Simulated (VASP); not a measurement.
# CaO in VASP: relaxation of the atoms with PBE

Aim: the relaxation of the atoms of CaO with PBE.

Everything below comes from runs of VASP 6.6.1. Logs are shortened: lines on timing, memory, paths and dates and some standing lists are left out, and cuts for length are marked.

## (1) The slab as given

The cell holds a slab with vacuum, 6 atoms: a = 3.421 Å, b = 4.838 Å, c = 17.421 Å, α = 90.00°, β = 90.00°, γ = 90.00°.

The cell was built by a generator and needn't be a form met in nature.

## (2) Relaxation of the atoms, PBE

File INCAR:

```
SYSTEM = CaO
PREC = Accurate ; ENCUT = 520
EDIFF = 1E-6 ; ISMEAR = 0
SIGMA = 0.03 ; LREAL = .False.
LASPH = .True. ; NELM = 120
ALGO = Normal ; ISIF = 2
LWAVE = .False. ; LCHARG = .False.
LDIPOL = .True. ; IDIPOL = 3
DIPOL = 0.5 0.5 0.500 ; GGA = PE
IBRION = 2 ; NSW = 90
EDIFFG = -0.01 ; KPAR = 2
```

File KPOINTS:

```
Automatic mesh
0
Gamma
  8 5 1
  0 0 0
```

File POSCAR:

```
CaO
1.0
    3.4209260200      0.0000000000      0.0000000000
    0.0000000000      4.8379200000      0.0000000000
    0.0000000000      0.0000000000     17.4209559800
Ca O
3 3
Direct
    0.0000000000      0.0000000000      0.4018149200
    0.5000000000      0.5000000000      0.5000000000
    0.0000000000      0.0000000000      0.5981850800
    0.0000000000      0.5000000000      0.4018149200
    0.5000000000      0.0000000000      0.5000000000
    0.0000000000      0.5000000000      0.5981850800
```

Potentials or basis: VASP PAW PBE potentials, release 64 (Ca_sv, O).

The run is started by

```bash
$ cat potpaw_PBE.64/Ca_sv/POTCAR potpaw_PBE.64/O/POTCAR > POTCAR
$ mpirun -np 2 vasp_std > vasp.out
```

OUTCAR:

```text
SYSTEM = CaO
   PREC = Accurate
   ENCUT = 520
   EDIFF = 1E-6
   ISMEAR = 0
   LREAL = .False.
   LASPH = .True.
   NELM = 120
   ISIF = 2
   GGA = PE
   IBRION = 2
   NSW = 90
   EDIFFG = -0.01

 ion  position               nearest neighbor table
   1  0.000  0.000  0.402-   4 2.42   4 2.42   5 2.42   5 2.42
   2  0.500  0.500  0.500-   5 2.42   5 2.42   6 2.42   4 2.42   4 2.42   6 2.42
   3  0.000  0.000  0.598-   6 2.42   6 2.42   5 2.42   5 2.42
   4  0.000  0.500  0.402-   1 2.42   1 2.42   2 2.42   2 2.42
   5  0.500  0.000  0.500-   2 2.42   2 2.42   3 2.42   1 2.42   1 2.42   3 2.42
   6  0.000  0.500  0.598-   3 2.42   3 2.42   2 2.42   2 2.42

  LATTYP: Found a simple orthorhombic cell.
 ALAT       =     3.4209260200
 B/A-ratio  =     1.4142135702
 C/A-ratio  =     5.0924679102

  Lattice vectors:

 A1 = (   3.4209260200,   0.0000000000,   0.0000000000)
 A2 = (   0.0000000000,   4.8379200000,   0.0000000000)
 A3 = (   0.0000000000,   0.0000000000,  17.4209559800)

Analysis of symmetry for initial positions (statically):
=====================================================================
 Subroutine PRICEL returns:
 Original cell was already a primitive cell.

 Routine SETGRP: Setting up the symmetry group for a
 simple orthorhombic supercell.

 Subroutine GETGRP returns: Found  8 space group operations
 (whereof  8 operations were pure point group operations)
 out of a pool of  8 trial point group operations.

The static configuration has the point symmetry D_2h.

Analysis of symmetry for dynamics (positions and initial velocities):
=====================================================================
 Subroutine PRICEL returns:
 Original cell was already a primitive cell.

 Routine SETGRP: Setting up the symmetry group for a
 simple orthorhombic supercell.

 Subroutine GETGRP returns: Found  8 space group operations
 (whereof  8 operations were pure point group operations)
 out of a pool of  8 trial point group operations.

The dynamic configuration has the point symmetry D_2h.

 Subroutine INISYM returns: Found  8 space group operations
 (whereof  8 operations are pure point group operations),
 and found     1 'primitive' translations

[... 128 lines left out ...]
 maximum number of plane-waves:      7806
 NGX is ok and might be reduce to    28
   NGX = 13   NGY = 17   NGZ = 65

--------------------------------------- Ionic step        1  -------------------------------------------

 number of electron      47.9999986 magnetization

 Free energy of the ion-electron system (eV)
  ---------------------------------------------------
  ext. energy  EPLUGINS =         0.00000000
  ---------------------------------------------------
  free energy    TOTEN  =       -34.95493287 eV

  energy without entropy =      -34.95493287  energy(sigma->0) =      -34.95493287

------------------------ aborting loop because EDIFF is reached ----------------------------------------

  FORCE on cell =-STRESS in cart. coord.  units (eV):
  Direction    XX          YY          ZZ          XY          YZ          ZX
  --------------------------------------------------------------------------------------
  -------------------------------------------------------------------------------------
  Total        2.6828207    -11.3519142     -3.9224192      0.0000000      0.0000000      0.0000000
  in kB       14.9082915    -63.0819827    -21.7966747      0.0000000      0.0000000      0.0000000
  external PRESSURE =     -23.3234553 kB  Pullay stress =       0.0000000 kB
[... 147 lines left out ...]
--------------------------------------- Ionic step        5  -------------------------------------------

 number of electron      47.9999976 magnetization

 dipolmoment           0.000000      0.000000      0.000000 electrons x Angstroem

------------------------ aborting loop because EDIFF is reached ----------------------------------------

  FORCE on cell =-STRESS in cart. coord.  units (eV):
  Direction    XX          YY          ZZ          XY          YZ          ZX
  --------------------------------------------------------------------------------------
  -------------------------------------------------------------------------------------
  Total        4.0814915     -9.8921187     -0.1300864     -0.0000000      0.0000000      0.0000000
  in kB       22.6806309    -54.9699769     -0.7228833     -0.0000000      0.0000000      0.0000000
  external PRESSURE =     -11.0040764 kB  Pullay stress =       0.0000000 kB
[... 67 lines left out ...]
--------------------------------------- Ionic step        7  -------------------------------------------

 number of electron      47.9999978 magnetization

 dipolmoment           0.000000      0.000000     -0.000000 electrons x Angstroem

 Free energy of the ion-electron system (eV)
  ---------------------------------------------------
  ext. energy  EPLUGINS =         0.00000000
  ---------------------------------------------------
  free energy    TOTEN  =       -35.07589896 eV

  energy without entropy =      -35.07589896  energy(sigma->0) =      -35.07589896

 E-fermi :  -1.1114     XC(G=0):  -3.9815

 val. band max:       -1.2970633568   @ k =   0.0000   0.0000   0.0000
 cond. band min:       0.0593956663   @ k =   0.0000   0.0000   0.0000
 fundamental gap:      1.3564590231
 Fermi energy:        -1.1113650518

 k-point     1 :       0.0000    0.0000    0.0000
  band No.  band energies     occupation
      1     -41.4638      2.00000
      2     -41.4345      2.00000
      3     -39.0515      2.00000
      4     -22.9507      2.00000
      5     -22.5224      2.00000
      6     -22.5008      2.00000
[... 454 lines left out ...]
     27       3.1009      0.00000
     28       3.1615      0.00000

------------------------ aborting loop because EDIFF is reached ----------------------------------------

 vacuum level on the upper side and lower side of the slab       (xc-potential included)        -0.225        -0.225

  FORCE on cell =-STRESS in cart. coord.  units (eV):
  Direction    XX          YY          ZZ          XY          YZ          ZX
  --------------------------------------------------------------------------------------
  -------------------------------------------------------------------------------------
  Total        4.0979938     -9.8945574     -0.1314954      0.0000000      0.0000000      0.0000000
  in kB       22.7723333    -54.9835286     -0.7307128      0.0000000      0.0000000      0.0000000
  external PRESSURE =     -10.9806360 kB  Pullay stress =       0.0000000 kB
[... 21 lines left out ...]
  FREE ENERGIE OF THE ION-ELECTRON SYSTEM (eV)
  ---------------------------------------------------
  free  energy   TOTEN  =       -35.0758989583 eV

  energy  without entropy=      -35.0758989583  energy(sigma->0) =      -35.07589896

 reached required accuracy - stopping structural energy minimisation

 vacuum level on the upper side and lower side of the slab         1.733         1.733
```

OSZICAR:

```text
N       E                     dE             d eps       ncg     rms          rms(c)
DAV:   1     0.479420726735E+03    0.47942E+03   -0.23600E+04  1032   0.145E+03
DAV:   2     0.102845621064E+02   -0.46914E+03   -0.45986E+03  1136   0.407E+02
DAV:   3    -0.414710149438E+02   -0.51756E+02   -0.51550E+02  1240   0.116E+02
DAV:   4    -0.440478799019E+02   -0.25769E+01   -0.25718E+01  1280   0.274E+01
[... 84 lines left out ...]
   6 F= -.35075895E+02 E0= -.35075895E+02  d E =-.645985E-02
       N       E                     dE             d eps       ncg     rms          rms(c)
DAV:   1    -0.350758951082E+02    0.20274E-06   -0.26229E-03   872   0.293E-01    0.679E-03
DAV:   2    -0.350758990785E+02   -0.39703E-05   -0.44701E-05   952   0.408E-02    0.345E-03
DAV:   3    -0.350758989583E+02    0.12021E-06   -0.15225E-06   772   0.727E-03
   7 F= -.35075899E+02 E0= -.35075899E+02  d E =-.646358E-02
```

It took 5 min on 2 MPI ranks of Intel Xeon Platinum 8559C (Emerald Rapids), shared host; peak memory 0.44 GiB.

Results:

- Free energy: -35.0759 eV
- Energy gained by relaxing: 20.2 meV/atom
- Ionic steps: 7
- Largest force after relaxing: 0.009 eV/Å
- Band gap on the k mesh: 1.36 eV, direct

Forces on the atoms (eV/Å):
```
Ca   0.000  0.000  0.009
Ca   0.000  0.000  0.000
Ca   0.000  0.000 -0.009
O    0.000  0.000  0.003
O    0.000  0.000  0.000
O    0.000  0.000 -0.003
```

Step by step:
```csv
step,energy change (eV),largest force (eV/Å),pressure (GPa)
1,0.0000,0.6201,-2.33
2,-0.0537,0.4317,-2.02
3,-0.1125,0.2944,-0.96
4,-0.1145,0.2234,-1.15
5,-0.1209,0.0344,-1.10
6,-0.1210,0.0126,-1.09
7,-0.1210,0.0091,-1.10
```

Final structure:
```yaml
crystal:
  lattice:
    - [3.42093, 0.00000, 0.00000]
    - [0.00000, 4.83792, 0.00000]
    - [0.00000, 0.00000, 17.42096]
  atoms:
    - { symbol: Ca, position: [0.00000, 0.00000, 0.40736] }
    - { symbol: Ca, position: [0.50000, 0.50000, 0.50000] }
    - { symbol: Ca, position: [0.00000, 0.00000, 0.59264] }
    - { symbol: O, position: [0.00000, 0.50000, 0.40798] }
    - { symbol: O, position: [0.50000, 0.00000, 0.50000] }
    - { symbol: O, position: [0.00000, 0.50000, 0.59202] }
```

Levels at points of the mesh, in eV from the valence-band top:
| k point | band 22 | band 23 | band 24 | band 25 | band 26 | band 27 |
| --- | --- | --- | --- | --- | --- | --- |
| (0.00, 0.00, 0.00) | -0.69 | -0.53 | 0.00 | 1.36 | 2.03 | 2.45 |
| (0.50, 0.00, 0.00) | -0.68 | -0.65 | -0.65 | 2.92 | 3.28 | 3.29 |
